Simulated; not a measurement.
# BPO$_{4}$: reading a single point

```xyz
6
Lattice="0.0096 4.3609 -0.0007 4.3367 0.0096 -0.0193 2.1879 2.1858 -3.3055" Properties=species:S:1:pos:R:3 pbc="T T T"
P     6.4927    6.5134   -3.3234
B     2.1815    4.3063   -1.6143
O     2.7712    3.3833   -2.4852
O     1.1585    3.7480   -0.8822
O     5.9449    5.4279   -2.4968
O     3.2208    0.5826   -0.8778
```

The numbers come from plane-wave PAW DFT: r2SCAN, no spin polarisation, 500 eV, 5×5×6 (shifted by 0, 0.5, 0.5 steps) k points, cold occupations (width 0.0963 eV). Nothing was relaxed.

(1) What is the character of the valence top and the conduction bottom?

(2) What is the formation energy?

(3) What does the stress say?

(4) What is the band gap?

(5) Which atom feels the largest force, and which way?

Origin: a known structure type with other elements, at an estimated volume, so it need not be a known compound. Caveats: an odd or shifted mesh can miss the band edges, so this level's true gap may be smaller; atoms or cell far from equilibrium.

Run time, from a saved density: 37 s on 1 thread of Arm Neoverse V1 (shared host), peak memory 0.48 GiB. The time holds forces, stress, DOS, ELF.

Results:

(1) Within 0.7 eV of the edges, the states project mainly on O p (97 %) below the gap and on P s (28 %), O s (19 %) and B s (13 %) above it.

(2) -2.41 eV an atom against the elements' usual phases (free molecules for gases, crystals otherwise, with no correction for O₂ or N₂), so it is bound against them; other compounds may still compete. Relaxing would lower it.

(3) The pressure is 5.5 GPa (compression positive), so with the atoms held at these fractions the cell would first expand; the forces are large, so a full relaxation may end otherwise. The principal stresses -2.8, 6.5, 12.8 GPa differ, so its shape would change too.

(4) The gap on the k mesh is 8.19 eV; the mesh may miss the band edges, so the true gap of this level can be smaller.

(5) The largest is on P1: 4.44 eV/Å, components (3.48, 2.73, -0.31). It makes 142° with the line to a nearest neighbour, O5 at 1.47 Å, pointing away from it.
